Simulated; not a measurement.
# CaSe: a trial structure relaxed

Where does this trial cell of CaSe go when cell and atoms are let free?

Method: DFT PBE, scalar-relativistic, plane waves, PAW.

## (1) The system as given

It takes space group P4/mmm (No. 123, tetragonal). The conventional cell has a = 5.137 Å, b = 5.137 Å, c = 14.000 Å, α = 90.00°, β = 90.00°, γ = 90.00°. Ca (site symmetry 4/mmm) is surrounded by 4 Se at 3.63 Å. Around Se (site symmetry 4/mmm) lie 4 Ca at 3.63 Å.

As a file:

```xyz
2
Lattice="5.1375 0.0000 0.0000 0.0000 5.1375 0.0000 0.0000 0.0000 14.0000" Properties=species:S:1:pos:R:3 pbc="T T F"
Ca    0.0000    0.0000    7.0000
Se    2.5687    2.5687    7.0000
```

The cell is invented: random sheet by layer group and Wyckoff sites. The dimensions are guesses.

It is a sheet, periodic along a and b, with vacuum along c; volumes and pressures of the box carry no meaning, and space groups named for it are those of the box.

## (2) The guess as it stands, on a coarse mesh

input.yaml

```yaml
crystal:
  lattice:
    - [5.137456, 0.0, 0.0]
    - [0.0, 5.137456, 0.0]
    - [0.0, 0.0, 14.0]
  atoms:
    - { symbol: Ca, position: [0.0, 0.0, 0.5] }
    - { symbol: Se, position: [0.5, 0.5, 0.5] }
  periodic: [true, true, false]
basis:
  ecutwfc: 420
kpoints:
  mp_grid: { grid: [4, 4, 1] }
hamiltonian:
  xc: pbe
scf:
  occupations: { method: gaussian, width: 0.1 }
  lower_state_search: "off"
output:
  forces: true
  stress: true
  eigenvalues: true
```

Run with:

```console
$ dft run input.yaml --threads 1 --pin off --max-ram 2048MiB --backend cpu --events-out ev --progress --plain --runs-dir out
```

Standard output (excerpt; [...] marks lines left out):

```text
Warning: crystal.periodic: the lattice vector that does not repeat stood 0.000° off the slab's normal, 14.000 Å along it as the deck builds it. The run solves the slab on a vector along the normal, 23.800 Å long, with every atom where it was (on the deck's vector they left 14.00 Å outside [...]
Warning: RAYON_NUM_THREADS=1 ignored (pool sized by the plan → 1); use --threads N
[...]
Pseudopotentials: kind: paw
Pseudopotential: Ca, paw, valence charge 10, recommended cutoff 420 eV (normal), Ca.paw
Pseudopotential: Se, paw, valence charge 16, recommended cutoff 420 eV (normal), Se.paw
Functional definition: PBE
[...]
Crystal: 2 atoms, lattice volume = 628.164 Å³
Basis set: ecut = 420 eV, 12271 PW (Γ), exchange–correlation on 72×72×320 points (8 copies of the dense FFT grid, shifted against one another)
Bands: 17, of which v1, the nominal top of the filled ones, is band 13 counted from 1 (12 counted from 0)
Symmetry: 16 space group operations
Space group: P4/mmm (ITA 123), of the structure as read, at distance tolerance 8.6e-5 Å
k-points: 6 of 16
[...]
SCF iter   1: F=—  HF=-7286.751541 eV  |F-HF|=—  |Δ(HF+E_count)|=         —  Δρ=1.37e-3  dr2=4.09e-2  ethr=1.77e-3  ⟨swp⟩=13.5  Hψ=897  notcnv=0
[...]
SCF iter   7: F=-7286.750301 eV  HF=-7286.750301 eV  |F-HF|=1.42e-7  |Δ(HF+E_count)|=   1.49e-6  Δρ=3.64e-6  dr2=6.33e-8  ethr=3.85e-10  ⟨swp⟩=12.0  Hψ=577  notcnv=0
[...]
SCF converged after 7 iterations
Free energy (F): -7286.750301 eV
[...]
E sigma→0 (E₀):  -7286.750301 eV
Fermi energy:    -3.852865 eV
[...]
--- Forces (eV/Å), atoms counted from 1 ---
  atom   1  Ca    -0.00000000     0.00000000     0.00000000
  atom   2  Se     0.00000000     0.00000000     0.00000000
[...]
--- 2D stress c σ (N/m, compression-positive) ---
       -4.489454       0.000000       0.000000
        0.000000      -4.489454       0.000000
        0.000000       0.000000       0.000000
  P = ½ c Tr σ = -4.4895 N/m
--- Band table (eV; the first three rows and the last of 6) ---
  k-point 0: bands = ["-50.1235", "-50.1229", "-50.0556", "-50.0556", "-50.0335", "-47.4210", "-28.4770", "-28.2640", "-28.2640", "-14.7995", "-4.6966", "-4.6966", "-4.6214", "-3.4370", "-2.4154", "-2.1523", "-1.9596"]
[...]
```

Run time: 5.3 s. Hardware: 1 thread of Arm Neoverse V1, shared host; peak memory 0.57 GiB.

From the probe: largest force 0.00 eV/Å, gap on this mesh 0.83 eV. A cheap, loose relaxation comes first.

## (3) Coarse relaxation

Edit input.yaml of step 2 so:

```diff
@@ -22 +22,6 @@
   eigenvalues: true
+relax:
+  adjacent_minimum: "off"
+  f_tol: 0.04
+  max_steps: 70
+  cell: { stress_2d_tol: 0.16 }
```

Run with:

```console
$ dft run input.yaml --threads 1 --pin off --max-ram 2048MiB --backend cpu --events-out ev --progress --plain --runs-dir out
```

Standard output:

```text
Warning: crystal.periodic: the lattice vector that does not repeat stood 0.000° off the slab's normal, 14.000 Å along it as the deck builds it. The run solves the slab on a vector along the normal, 23.800 Å long, with every atom where it was (on the deck's vector they left 14.00 Å outside them, and the widest stretch free of ions among them is 0.00 Å). A fractional position that the run reports is one of the run's cell, which starts as this one, and not of the deck's: it goes into a deck with that cell's vectors. The slab on that cell runs as it stands in a deck that lists each atom with its symbol and moment, types crystal.periodic and leaves out crystal.checkpoint, crystal.saddle_side, crystal.structure_sha256, crystal.space_group, crystal.setting, crystal.reduce_to_primitive, crystal.supercell, crystal.defects and each atom's wyckoff. Where those keys changed the vectors of the plane, lay the indices of each lattice_plane and lattice_line anew on these rows. Along the normal they count this vector already. An outside_sphere can name other atoms there (type this run's as sites). In the order of the run's atom list the slab is: crystal.lattice: [[5.137456, 0.0, 0.0], [0.0, 5.137456, 0.0], [0.0, 0.0, 23.8]]; position: [0.0, 0.0, 0.2941176470588235]; position: [0.5, 0.5, 0.2941176470588235];
Warning: RAYON_NUM_THREADS=1 ignored (pool sized by the plan → 1); use --threads N
crystal.periodic: the lattice vector that does not repeat stood 0.000° off the slab's normal, 14.000 Å along it as the deck builds it. The run solves the slab on a vector along the normal, 23.800 Å long, with every atom where it was (on the deck's vector they left 14.00 Å outside them, and the widest stretch free of ions among them is 0.00 Å). A fractional position that the run reports is one of the run's cell, which starts as this one, and not of the deck's: it goes into a deck with that cell's vectors. The slab on that cell runs as it stands in a deck that lists each atom with its symbol and moment, types crystal.periodic and leaves out crystal.checkpoint, crystal.saddle_side, crystal.structure_sha256, crystal.space_group, crystal.setting, crystal.reduce_to_primitive, crystal.supercell, crystal.defects and each atom's wyckoff. Where those keys changed the vectors of the plane, lay the indices of each lattice_plane and lattice_line anew on these rows. Along the normal they count this vector already. An outside_sphere can name other atoms there (type this run's as sites). In the order of the run's atom list the slab is: crystal.lattice: [[5.137456, 0.0, 0.0], [0.0, 5.137456, 0.0], [0.0, 0.0, 23.8]]; position: [0.0, 0.0, 0.2941176470588235]; position: [0.5, 0.5, 0.2941176470588235];
Engine: dft, aarch64-unknown-linux-gnu
[... 4 set-up lines as earlier in the session ...]
  parameter kappa = 0.804
  parameter beta = 0.06672455060314922
  exchange = pbe_x(kappa = kappa, mu = beta*pi^2/3)
  correlation = pbe_c(beta = beta)
Crystal: 2 atoms, lattice volume = 628.164 Å³
Basis set: ecut = 420 eV, 12271 PW (Γ), exchange–correlation on 72×72×320 points (8 copies of the dense FFT grid, shifted against one another)
Bands: 17, of which v1, the nominal top of the filled ones, is band 13 counted from 1 (12 counted from 0)
[... 2 set-up lines as earlier in the session ...]
k-points: 6 of 16
Non-local potential: Ca, projectors of the file, l = 0: 3, l = 1: 2, l = 2: 2
Non-local potential: Se, projectors of the file, l = 0: 2, l = 1: 2, l = 2: 3, l = 3: 1
PAW form: soft (Blöchl's): semilocal exchange-correlation on the pseudo side does not see the compensation charge
PAW one-centre angular grid: Ca, 110 points (default); XC on 64 Gauss nodes
PAW one-centre angular grid: Se, 590 points (default); XC on 64 Gauss nodes
Initial density: superposition of atomic densities (neutral atoms: chi_scale 0, normalization atom), corrected by the library's trained network
Initial wavefunctions: pseudopotential atomic-orbital guess
Functional: x = pbe(κ = 0.804, μ = 0.2195149727645171), c = pbe(β = 0.06672455060314922)
SCF iter   1: F=—  HF=-7286.751541 eV  |F-HF|=—  |Δ(HF+E_count)|=         —  Δρ=1.37e-3  dr2=4.09e-2  ethr=1.77e-3  ⟨swp⟩=13.5  Hψ=897  notcnv=0
preconditioner: auto → Resta (q_TF=auto, 1.605 Å⁻¹)  ε∞=2.4  [insulator: Δε(μ)=0.929 eV  Ē_g=3.037 eV  σ=0.100 eV  W_gap=1.00  n_scr=40 (ndim 8)  ℏωp=3.6 eV  f_vac=0.791  D(μ)=0.00/eV (n_scr^D=0)  ε∞_Penn≈2.4  vacuum switching on, ρ_ref=6.7e-4 e/Å³]
SCF iter   2: F=—  HF=-7286.747960 eV  |F-HF|=—  |Δ(HF+E_count)|=   3.58e-3  Δρ=6.78e-4  dr2=5.01e-3  ethr=1.57e-4  ⟨swp⟩=2.2  Hψ=196  notcnv=0
SCF iter   3: F=—  HF=-7286.748644 eV  |F-HF|=—  |Δ(HF+E_count)|=   6.84e-4  Δρ=2.75e-4  dr2=1.39e-3  ethr=1.93e-5  ⟨swp⟩=2.2  Hψ=125  notcnv=0
SCF iter   4: F=—  HF=-7286.750202 eV  |F-HF|=—  |Δ(HF+E_count)|=   1.56e-3  Δρ=7.42e-5  dr2=8.64e-5  ethr=5.37e-6  ⟨swp⟩=2.0  Hψ=122  notcnv=0
SCF iter   5: F=—  HF=-7286.750327 eV  |F-HF|=—  |Δ(HF+E_count)|=   1.25e-4  Δρ=1.86e-5  dr2=4.14e-6  ethr=3.32e-7  ⟨swp⟩=3.3  Hψ=221  notcnv=0
SCF iter   6: F=—  HF=-7286.750303 eV  |F-HF|=—  |Δ(HF+E_count)|=   2.43e-5  Δρ=5.46e-6  dr2=2.02e-7  ethr=1.59e-8  ⟨swp⟩=3.0  Hψ=180  notcnv=0
SCF iter   7: F=-7286.750301 eV  HF=-7286.750301 eV  |F-HF|=1.42e-7  |Δ(HF+E_count)|=   1.49e-6  Δρ=3.64e-6  dr2=6.33e-8  ethr=3.85e-10  ⟨swp⟩=12.0  Hψ=577  notcnv=0
SCF 1 converged in 7 iterations: F = -7286.750301 eV  dr2 = 6.33e-8
relax step   1: F+E_penalty+E_count = -7286.75030099 eV  Δ(F+E_penalty+E_count) = +0.000e0 eV  max|allowed force component| = 2.958e-31 eV/Å  Δτ_max = 0.0000 Å  P = -4.489 N/m  Ω = 628.164 Å³  fix = [c, alpha, beta]  reactions: c +0.000 N/m  (7 SCF iters, dr2 threshold 1.00e-7 eV, accepted)
Crystal: 2 atoms, lattice volume = 568.411 Å³
Basis set: ecut = 420 eV, 11115 PW (Γ), exchange–correlation on 72×72×320 points (8 copies of the dense FFT grid, shifted against one another)
Initial density: handed on by an earlier stage of this run
Initial wavefunctions: those handed on with the density
iter 1 solved again at ethr=3.97e-5 eV; its pass at ethr=3.10e-3 eV (dr2=1.03e-2 eV) is discarded
SCF iter   1: F=—  HF=-7287.471010 eV  |F-HF|=—  |Δ(HF+E_count)|=         —  Δρ=7.51e-4  dr2=1.09e-2  ethr=3.97e-5  ⟨swp⟩=2.0  Hψ=753  notcnv=0
preconditioner: auto → Resta (q_TF=auto, 1.632 Å⁻¹)  ε∞=2.3  [insulator: Δε(μ)=1.194 eV  Ē_g=3.409 eV  σ=0.100 eV  W_gap=1.00  n_scr=40 (ndim 8)  ℏωp=3.8 eV  f_vac=0.789  D(μ)=0.00/eV (n_scr^D=0)  ε∞_Penn≈2.3  vacuum switching on, ρ_ref=8.4e-4 e/Å³]
SCF iter   2: F=—  HF=-7287.468852 eV  |F-HF|=—  |Δ(HF+E_count)|=   2.16e-3  Δρ=4.27e-4  dr2=3.86e-3  ethr=3.97e-5  ⟨swp⟩=2.0  Hψ=111  notcnv=0
SCF iter   3: F=—  HF=-7287.468261 eV  |F-HF|=—  |Δ(HF+E_count)|=   5.91e-4  Δρ=1.38e-4  dr2=1.81e-4  ethr=1.49e-5  ⟨swp⟩=2.0  Hψ=141  notcnv=0
SCF iter   4: F=—  HF=-7287.468355 eV  |F-HF|=—  |Δ(HF+E_count)|=   9.36e-5  Δρ=7.30e-5  dr2=5.12e-5  ethr=6.95e-7  ⟨swp⟩=2.5  Hψ=185  notcnv=0
SCF iter   5: F=—  HF=-7287.468351 eV  |F-HF|=—  |Δ(HF+E_count)|=   3.52e-6  Δρ=2.34e-5  dr2=7.93e-6  ethr=1.97e-7  ⟨swp⟩=2.7  Hψ=133  notcnv=0
SCF iter   6: F=—  HF=-7287.468341 eV  |F-HF|=—  |Δ(HF+E_count)|=   1.05e-5  Δρ=1.20e-5  dr2=1.29e-6  ethr=3.05e-8  ⟨swp⟩=2.7  Hψ=149  notcnv=0
iter 7 did not close the SCF: its close was put off until two iterations running show no level that it waits for move by more than its bar (scf_convergence_deferred on its scf_iter line)
SCF iter   7: F=-7287.468336 eV  HF=-7287.468337 eV  |F-HF|=1.50e-7  |Δ(HF+E_count)|=   4.29e-6  Δρ=1.65e-6  dr2=3.32e-8  ethr=7.69e-10  ⟨swp⟩=6.5  Hψ=608  notcnv=0
SCF iter   8: F=-7287.468337 eV  HF=-7287.468336 eV  |F-HF|=2.03e-8  |Δ(HF+E_count)|=   1.49e-7  Δρ=7.23e-7  dr2=3.70e-9  ethr=1.28e-10  ⟨swp⟩=2.2  Hψ=347  notcnv=0
SCF 2 converged in 8 iterations: F = -7287.468337 eV  dr2 = 3.70e-9
relax step   2: F+E_penalty+E_count = -7287.46833651 eV  Δ(F+E_penalty+E_count) = -7.180e-1 eV  max|allowed force component| = 6.419e-24 eV/Å  Δτ_max = 0.0000 Å  P = -4.632 N/m  Ω = 568.411 Å³  energy of the carried Pulay correction = +2.695e-4 eV  fix = [c, alpha, beta]  reactions: c +0.000 N/m  (8 SCF iters, dr2 threshold 2.00e-7 eV, accepted)
Crystal: 2 atoms, lattice volume = 511.644 Å³
Basis set: ecut = 420 eV, 10015 PW (Γ), exchange–correlation on 72×72×320 points (8 copies of the dense FFT grid, shifted against one another)
iter 1 solved again at ethr=6.24e-5 eV; its pass at ethr=3.10e-3 eV (dr2=1.62e-2 eV) is discarded
SCF iter   1: F=—  HF=-7288.154614 eV  |F-HF|=—  |Δ(HF+E_count)|=         —  Δρ=9.76e-4  dr2=1.65e-2  ethr=6.24e-5  ⟨swp⟩=2.8  Hψ=812  notcnv=0
preconditioner: auto → Resta (q_TF=auto, 1.660 Å⁻¹)  ε∞=2.0  [insulator: Δε(μ)=1.626 eV  Ē_g=3.969 eV  σ=0.100 eV  W_gap=1.00  n_scr=40 (ndim 8)  ℏωp=4.0 eV  f_vac=0.791  D(μ)=0.00/eV (n_scr^D=0)  ε∞_Penn≈2.0  vacuum switching on, ρ_ref=1.1e-3 e/Å³]
SCF iter   2: F=—  HF=-7288.150288 eV  |F-HF|=—  |Δ(HF+E_count)|=   4.33e-3  Δρ=5.09e-4  dr2=5.03e-3  ethr=6.24e-5  ⟨swp⟩=2.0  Hψ=117  notcnv=0
SCF iter   3: F=—  HF=-7288.148892 eV  |F-HF|=—  |Δ(HF+E_count)|=   1.40e-3  Δρ=9.03e-5  dr2=8.79e-5  ethr=1.94e-5  ⟨swp⟩=2.0  Hψ=126  notcnv=0
SCF iter   4: F=—  HF=-7288.148902 eV  |F-HF|=—  |Δ(HF+E_count)|=   9.64e-6  Δρ=2.85e-5  dr2=8.81e-6  ethr=3.38e-7  ⟨swp⟩=2.3  Hψ=182  notcnv=0
SCF iter   5: F=—  HF=-7288.148875 eV  |F-HF|=—  |Δ(HF+E_count)|=   2.68e-5  Δρ=9.18e-6  dr2=5.86e-7  ethr=3.39e-8  ⟨swp⟩=2.3  Hψ=182  notcnv=0
SCF iter   6: F=—  HF=-7288.148873 eV  |F-HF|=—  |Δ(HF+E_count)|=   2.38e-6  Δρ=6.07e-6  dr2=4.24e-7  ethr=7.69e-10  ⟨swp⟩=10.2  Hψ=545  notcnv=0
SCF iter   7: F=-7288.148873 eV  HF=-7288.148873 eV  |F-HF|=2.13e-8  |Δ(HF+E_count)|=   2.08e-7  Δρ=1.32e-6  dr2=8.52e-9  ethr=7.69e-10  ⟨swp⟩=2.8  Hψ=376  notcnv=0
the search or the solves at the SCF's close seem to have found levels that the self-consistency loop had missed (the run counts 1). By its estimate they hold under 1e-12 electrons; where the run keeps them, the occupations were computed again with them
SCF 3 converged in 7 iterations: F = -7288.148873 eV  dr2 = 8.52e-9
relax step   3: F+E_penalty+E_count = -7288.14887271 eV  Δ(F+E_penalty+E_count) = -6.805e-1 eV  max|allowed force component| = 1.972e-31 eV/Å  Δτ_max = 0.0000 Å  P = -4.427 N/m  Ω = 511.644 Å³  energy of the carried Pulay correction = +5.643e-4 eV  fix = [c, alpha, beta]  reactions: c +0.000 N/m  (7 SCF iters, dr2 threshold 2.00e-7 eV, accepted)
[... 11 lines left out ...]
relax step   4: F+E_penalty+E_count = -7288.72348378 eV  Δ(F+E_penalty+E_count) = -5.746e-1 eV  max|allowed force component| = 1.381e-30 eV/Å  Δτ_max = 0.0000 Å  P = -3.561 N/m  Ω = 457.862 Å³  energy of the carried Pulay correction = +8.877e-4 eV  fix = [c, alpha, beta]  reactions: c +0.000 N/m  (6 SCF iters, dr2 threshold 2.00e-7 eV, accepted)
[... 15 lines left out ...]
relax step   5: F+E_penalty+E_count = -7289.08263165 eV  Δ(F+E_penalty+E_count) = -3.591e-1 eV  max|allowed force component| = 1.972e-31 eV/Å  Δτ_max = 0.0000 Å  P = -1.381 N/m  Ω = 405.803 Å³  energy of the carried Pulay correction = +1.253e-3 eV  fix = [c, alpha, beta]  reactions: c +0.000 N/m  (8 SCF iters, dr2 threshold 2.00e-7 eV, accepted)
[... 16 lines left out ...]
relax step   6: F+E_penalty+E_count = -7289.10804962 eV  Δ(F+E_penalty+E_count) = -2.542e-2 eV  max|allowed force component| = 2.961e-24 eV/Å  Δτ_max = 0.0000 Å  P = +0.879 N/m  Ω = 377.293 Å³  energy of the carried Pulay correction = +1.480e-3 eV  fix = [c, alpha, beta]  reactions: c +0.000 N/m  (9 SCF iters, dr2 threshold 2.00e-7 eV, accepted)
[... 12 lines left out ...]
relax step   7: F+E_penalty+E_count = -7289.11873821 eV  Δ(F+E_penalty+E_count) = -1.069e-2 eV  max|allowed force component| = 1.233e-32 eV/Å  Δτ_max = 0.0000 Å  P = +0.029 N/m  Ω = 386.555 Å³  energy of the carried Pulay correction = +1.404e-3 eV  fix = [c, alpha, beta]  reactions: c +0.000 N/m  (6 SCF iters, dr2 threshold 2.00e-7 eV, accepted)
Basis set: ecut = 420 eV, 7559 PW (Γ), exchange–correlation on 54×54×320 points (8 copies of the dense FFT grid, shifted against one another)
Initial wavefunctions: pseudopotential atomic-orbital guess (no wavefunctions were taken with the density)
iter 1 solved again at ethr=2.53e-6 eV; its pass at ethr=3.10e-3 eV (dr2=6.57e-4 eV) is discarded
SCF iter   1: F=—  HF=-7289.118248 eV  |F-HF|=—  |Δ(HF+E_count)|=         —  Δρ=5.53e-5  dr2=1.40e-6  ethr=2.53e-6  ⟨swp⟩=4.2  Hψ=1168  notcnv=0
eigensolver tolerance schedule: the retry pair's looser diagonalisation over-reported the residual by 468.49 of it (diagonalisation noise at 0.62 of the residual, at the tolerance the schedule requests for it); recorded, not acted on — ethr = c·dr2/N_el stays at c = 1.0e-1
preconditioner: auto → Resta (q_TF=auto, 1.740 Å⁻¹)  ε∞=1.5  [insulator: Δε(μ)=2.486 eV  Ē_g=7.830 eV  σ=0.100 eV  W_gap=1.00  n_scr=32 (ndim 8)  ℏωp=5.3 eV  f_vac=0.803  D(μ)=0.00/eV (n_scr^D=0)  ε∞_Penn≈1.5  vacuum switching on, ρ_ref=4.4e-3 e/Å³]
SCF iter   2: F=—  HF=-7289.118271 eV  |F-HF|=—  |Δ(HF+E_count)|=   2.27e-5  Δρ=2.78e-5  dr2=3.55e-7  ethr=5.38e-9  ⟨swp⟩=3.5  Hψ=226  notcnv=0
SCF iter   3: F=—  HF=-7289.118272 eV  |F-HF|=—  |Δ(HF+E_count)|=   8.18e-7  Δρ=5.61e-6  dr2=1.47e-8  ethr=1.36e-9  ⟨swp⟩=2.0  Hψ=149  notcnv=0
SCF iter   4: F=—  HF=-7289.118272 eV  |F-HF|=—  |Δ(HF+E_count)|=   4.32e-8  Δρ=6.02e-7  dr2=5.33e-10  ethr=5.67e-11  ⟨swp⟩=3.3  Hψ=218  notcnv=0
SCF iter   5: F=-7289.118272 eV  HF=-7289.118272 eV  |F-HF|=5.55e-11  |Δ(HF+E_count)|=  2.74e-10  Δρ=1.24e-7  dr2=1.13e-10  ethr=1.00e-12  ⟨swp⟩=18.0  Hψ=596  notcnv=0
SCF 8 converged in 5 iterations: F = -7289.118272 eV  dr2 = 1.13e-10
relax step   8: F+E_penalty+E_count = -7289.11827168 eV  Δ(F+E_penalty+E_count) = +4.665e-4 eV  max|allowed force component| = 4.733e-30 eV/Å  Δτ_max = 0.0000 Å  P = +0.026 N/m  Ω = 386.555 Å³  fix = [c, alpha, beta]  reactions: c +0.000 N/m  stress off target by 2.61e-2 N/m on what of the cell is left free  SCF on the basis re-selected at this cell (its energy is not comparable with the rows above)  (5 SCF iters)
basis re-selected at this cell: Δ(F+E_penalty+E_count) = +4.665e-4 eV, ΔP = -0.003 N/m vs the last step (what re-selecting the basis moved, of the pressure what is left beyond the Pulay correction that the steps carried, after the strain that the cell walked since its last selection, with what the two solves' SCF thresholds leave and, on support functions, any second-order correction that the steps lacked; it is no measure of the basis error at this ecutwfc). The dense FFT grid was sized anew with the basis: this SCF ran on 27×27×160 points, the steps before it on 36×36×160, so part of this shift can come from that change (see relax.cell in the input reference). This SCF's stress stands 2.61e-2 N/m from its target on what of the cell is left free (relax.cell.stress_2d_tol is 1.60e-1 N/m) and its largest allowed force component is 4.73e-30 eV/Å (relax.f_tol is 4.00e-2 eV/Å): within both
SCF converged after 5 iterations
Free energy (F): -7289.118272 eV
Harris-Foulkes:  -7289.118272 eV  (|F-HF|=5.55e-11)
Internal energy: -7289.118272 eV  (E = F + TS)
E sigma→0 (E₀):  -7289.118272 eV
Fermi energy:    -3.350014 eV
--- Per-component energies (eV) ---
  E_band       = -810.599239
  E_kinetic    = 397.518629
  E_local      = -23321.704637  (includes V_loc(G=0)·N_el)
  E_nonlocal   = -533.118284
  E_hartree    = 11380.870249
  E_xc         = -242.371168
  E_vxc        = -270.523141  (∫ρ·V_xc dr)
  E_paw        = -2769.102862  (= ΣΔE_a)
  E_vpaw       = 155.487684  (= ΣTr[D̂ρ^β])
  E_aug_tail   = -0.000600  (compensation charges beyond the density's cutoff)
  E_ewald      = 7798.790402
  E_smearing   = -0.000000  (= −TS)
  E_closure    = 0.000000  (closes the sum)
  Σ components = -7289.118272   (vs F -7289.118272, Δ=0.00e0)
--- Forces (eV/Å), atoms counted from 1 ---
  atom   1  Ca     0.00000000     0.00000000     0.00000000
  atom   2  Se     0.00000000     0.00000000     0.00000000
  max |Σ_I F_I| component: 9.47e-30 eV/Å
--- 2D stress c σ (N/m, compression-positive) ---
        0.026094       0.000000       0.000000
        0.000000       0.026094       0.000000
        0.000000       0.000000       0.000000
  P = ½ c Tr σ = 0.0261 N/m
--- Band table (eV; the first three rows and the last of 6) ---
  k-point 0: bands = ["-50.1117", "-50.1043", "-50.1043", "-50.1023", "-50.1023", "-44.7617", "-25.9338", "-25.6828", "-25.6828", "-15.7476", "-5.6356", "-4.5945", "-4.5945", "-2.1083", "-2.0187", "-0.4065", "-0.0770"]
  k-point 1: bands = ["-50.1117", "-50.1042", "-50.1041", "-50.1023", "-50.1023", "-44.7599", "-25.9308", "-25.7284", "-25.6761", "-15.5221", "-6.2083", "-5.5242", "-5.1164", "-1.5640", "-0.8025 (-0.8025°)", "-0.2788", "0.3025"]
  k-point 2: bands = ["-50.1118", "-50.1042", "-50.1039", "-50.1024", "-50.1023", "-44.7581", "-25.9279", "-25.7733", "-25.6693", "-15.2752", "-7.2513", "-5.5147", "-5.4063", "-0.7149", "-0.1929", "0.4498", "0.6645"]
  k-point 5: bands = ["-50.1121", "-50.1040", "-50.1038", "-50.1024", "-50.1024", "-44.7538", "-25.9228", "-25.7428", "-25.7428", "-15.3477", "-6.1505", "-6.1505", "-4.6586", "-1.1853", "-1.1853", "-0.2529", "0.7630"]
  ° read free of the cell's end (the report's vacuum.weakly_bound_levels)
--- Relaxed structure (7 steps of the walk, 7 accepted, 1 SCFs on fresh bases) ---
  F+E_penalty+E_count = -7289.11827168 eV   max|allowed force component| = 4.733e-30 eV/Å   (the final SCF, on the basis selected at the relaxed cell)
  cell:  # Å, volume = 386.5547 Å³
    - [4.030110860229907, 6.0075982489784554e-33, 0.0]
    - [6.0075982489784554e-33, 4.030110860229907, 0.0]
    - [0.0, 0.0, 23.8]
  atoms:
    - { symbol: Ca, position: [-1.3406754891988955e-40, 1.787567546232828e-41, 0.2941176470588235] }
    - { symbol: Se, position: [0.5, 0.5, 0.2941176470588235] }
```

Wall time 45 s (1 thread of Arm Neoverse V1, shared host); peak memory 0.59 GiB.

The steps of the relaxation:

```csv
step,energy from step 1 (eV/cell),largest force component (eV/Å),area (Å²)
1,0.0000,0.0000,26.393
2,-0.7180,0.0000,23.883
3,-1.3986,0.0000,21.498
4,-1.9732,0.0000,19.238
5,-2.3323,0.0000,17.051
6,-2.3577,0.0000,15.853
7,-2.3684,0.0000,16.242
8,-2.3680,0.0000,16.242
```

Step 1 is the start. The plane-wave basis is chosen anew at step 8, where the geometry repeats and the energy can jump. The program itself set the box along c to 23.8 Å, to cut off the images.

```csv
,before,after
a (Å),5.137,4.030
b (Å),5.137,4.030
γ (°),90.0,90.0
area (Å²/atom),13.20,8.12
thickness between outermost nuclei (Å),0.00,0.00
shortest distance (Å),3.633,2.850
layer group,p4/mmm (No. 61),p4/mmm (No. 61)
```

(Continued in part 2 of 2.)
